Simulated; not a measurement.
Method: DFT PBE, scalar-relativistic, plane waves, PAW. All cells share a 420 eV cutoff and Γ-centred k meshes spaced at most about 0.3 Å⁻¹ (about 0.25 or finer for metals, 2π included). No spin polarisation in the final relaxations.

All energies are static (0 K, no zero-point motion).

Two relaxed structures of HfSi₃:

A.

Space group Cmmm (No. 65). a = 3.651 Å, b = 4.491 Å, c = 7.897 Å, α = 90.00°, β = 90.00°, γ = 90.00°
```json
{"atom": "Hf", "site": "2a", "symmetry": "mmm", "x": "0.0000", "y": "0.0000", "z": "0.0000"}
{"atom": "Si", "site": "4l", "symmetry": "mm2", "x": "0.5000", "y": "0.0000", "z": "0.7417"}
{"atom": "Si", "site": "2d", "symmetry": "mmm", "x": "0.0000", "y": "0.0000", "z": "0.5000"}
```

B.

Space group Pmmm (No. 47). a = 2.812 Å, b = 4.723 Å, c = 5.328 Å, α = 90.00°, β = 90.00°, γ = 90.00°
| atom | site | symmetry | x | y | z |
| --- | --- | --- | --- | --- | --- |
| Hf | 1d | mmm | 0.5000 | 0.0000 | 0.5000 |
| Si | 1b | mmm | 0.5000 | 0.0000 | 0.0000 |
| Si | 2t | mm2 | 0.5000 | 0.5000 | 0.2334 |

Question: Which would you expect to be lower, and how large is the difference?

Answer: A is lower, by 168 meV/atom. A has Hf and Si ordered on fcc sites, space group Cmmm (No. 65), 16.2 Å³/atom and no gap on its mesh; B has space group Pmmm (No. 47), 17.7 Å³/atom and no gap. Counting Si atoms around Hf (those within 1.25 times the shortest such distance or 1.15 times the sum of covalent radii, 1.27 where that leaves under three; a plus sign parts nearer from farther groups), A has Hf 4+4 and B has Hf 6. B holds Si–Si pairs (shortest 2.49 Å); in A the shortest Si–Si distance is 2.64 Å, near bonding range too. The denser one is the lower, and pressure would at first widen the difference. Even the lower one lies +0.10 eV/atom against the reference forms of the elements (uncorrected), so neither is stable at this level. Both come from invented guesses. A third cell relaxed alike, in Pm-3m, lies 146 meV/atom below the lower of the two.

These runs have no spin–orbit coupling, which can matter for Hf. Cells relaxed within their symmetry can be saddle points.

Cost: 3 of the runs behind this (PBE cell relaxation; inputs of 4 atoms) took 80 s to 5.3 min of wall time each, on one thread of Intel Xeon at 2.5 GHz (Skylake/Cascade Lake). Launch command: `dft run input.yaml --threads 1 --pin off --max-ram 2560MiB --backend cpu --events-out ev --progress --plain --runs-dir out`. The hosts were shared with other jobs. The program was a development build.
